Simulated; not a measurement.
Computed with an electronic-structure code, DFT PBE, scalar-relativistic, plane waves, PAW. Settings: cutoff 420 eV, Γ-centred meshes spaced at most about 0.3 Å⁻¹ (2π included), Gaussian smearing. No spin polarisation.

Temperature and zero-point effects are left out.

Two relaxed structures of ZnCd3Se2S2:

A.

```yaml
crystal:
  lattice:
    - [4.19340, 0.00000, 0.00000]
    - [0.00000, 4.19340, 0.00000]
    - [0.00000, 0.00000, 11.94620]
  atoms:
    - { symbol: Zn, position: [0.00000, 0.00000, 0.00000] }
    - { symbol: Cd, position: [0.50000, 0.50000, 0.74829] }
    - { symbol: Cd, position: [0.00000, 0.00000, 0.50000] }
    - { symbol: Cd, position: [0.50000, 0.50000, 0.25171] }
    - { symbol: Se, position: [0.00000, 0.50000, 0.11441] }
    - { symbol: Se, position: [0.50000, 0.00000, 0.88559] }
    - { symbol: S, position: [0.00000, 0.50000, 0.62407] }
    - { symbol: S, position: [0.50000, 0.00000, 0.37593] }
```

B.

```yaml
crystal:
  lattice:
    - [4.18526, -4.21390, 0.00000]
    - [4.18526, 4.21390, 0.00000]
    - [0.00000, 0.00000, 5.94054]
  atoms:
    - { symbol: Zn, position: [0.00000, 0.00000, 0.01550] }
    - { symbol: Cd, position: [0.00000, 0.50000, 0.48708] }
    - { symbol: Cd, position: [0.50000, 0.00000, 0.48708] }
    - { symbol: Cd, position: [0.50000, 0.50000, 0.00794] }
    - { symbol: Se, position: [0.76296, 0.23704, 0.76309] }
    - { symbol: Se, position: [0.23704, 0.76296, 0.76309] }
    - { symbol: S, position: [0.23759, 0.23759, 0.23811] }
    - { symbol: S, position: [0.76241, 0.76241, 0.23811] }
```

Question: Which arrangement of the elements on these sites is preferred, and by what margin?

Answer: They are level within the accuracy (2 meV/atom apart, with B the lower in these runs). The two share one framework of sites and differ in which element sits where. A has space group P-4m2 (No. 115), 26.3 Å³/atom and a gap of 0.81 eV on its mesh; B has space group Cmm2 (No. 35), 26.2 Å³/atom and a gap of 0.82 eV. Counting S or Se atoms around Cd and Zn (for each partner element, those within 1.25 times its shortest distance or 1.15 times the sum of covalent radii, where it is the nearest in units of that sum or under 1.3), A and B both have Zn 4, Cd 4. In A, Zn has 4 Se at 2.50 Å; around Cd on a site of symmetry 2mm lie 2 S at 2.57 Å and 2 Se at 2.66 Å; around Se lie 2 Zn at 2.50 Å and 2 Cd at 2.66 Å; S has 4 Cd at 2.57 Å; 1 more site not described. In B, Zn has 2 S at 2.39 Å and 2 Se at 2.50 Å; around Cd on a site of symmetry 2 lie 2 S at 2.58 Å and 2 Se at 2.66 Å; Se has 1 Zn at 2.50 Å and 3 Cd at 2.65–2.66 Å; S is surrounded by 1 Zn at 2.39 Å and 3 Cd at 2.58–2.59 Å; 1 more site not described. Both come from invented guesses. The lowest form computed isn't among them: it has space group Pmn2_1 (No. 31), 26.2 Å³/atom and lies 10 meV/atom below the best shown.

Kohn–Sham gaps at this level usually fall short of measured ones. Cells relaxed within their symmetry can be saddle points.
